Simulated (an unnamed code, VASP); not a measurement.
CuI3: VASP beside the unnamed code

```
Cu I
1.0
     5.07237    0.00000    0.00000
     0.00000    5.07237    0.00000
     0.00000    0.00000    5.07237
Cu I
1 3
Direct
  0.00000 0.00000 0.00000
  0.00000 0.50000 0.50000
  0.50000 0.00000 0.50000
  0.50000 0.50000 0.00000
```

Change from the starting cell: species swapped into the MnNi3 type (Pm-3m, No. 221).

Alike in both runs: functional PBE; k mesh 10 × 10 × 10; occupations gaussian, width 0.1 eV; no spin polarisation.

The unnamed code relaxed the structure, and its values are those at the end. VASP's run is a single point on that final structure, the one shown.

|  | VASP | unnamed code |
| --- | --- | --- |
| version | VASP 6.6.1 | unnamed code |
| potentials or method | VASP PAW PBE potentials, release 64 (Cu, I) | scalar-relativistic, plane waves, PAW |
| plane-wave cutoff (eV) | 520 | 420 |
| valence electrons in the cell | 32 | 70 |

The unnamed code gave:

```
gap on the k mesh at the Fermi level (eV) : none
pressure (GPa)                            : 0.0
```

Q: What did VASP give for the same quantities?

A: gap on the k mesh at the Fermi level (eV): none; pressure (GPa): 0.1.

A gap of «none» marks a metal or a gap that the smearing closes. The two sets of potentials don't hold the same shells in valence.

Caveats: the run has no spin polarisation; semilocal functionals often make such compounds metallic where correlation or magnetic order opens a gap, which also shifts bond lengths. The runs have no spin-orbit coupling, so splittings on I are missing.

Cost of the runs:

- unnamed code: 45 s of wall time on 1 thread of an Arm Neoverse V1, started by `dft run input.yaml --threads 1 --pin off --max-ram 2048MiB --backend cpu --events-out ev --progress --plain --runs-dir out`.

Each time is that of a single run on a shared host, so it is rough. The unnamed code's time covers its whole relaxation, of 2 steps. The unnamed code was a development build. These times show the scale of the cost.
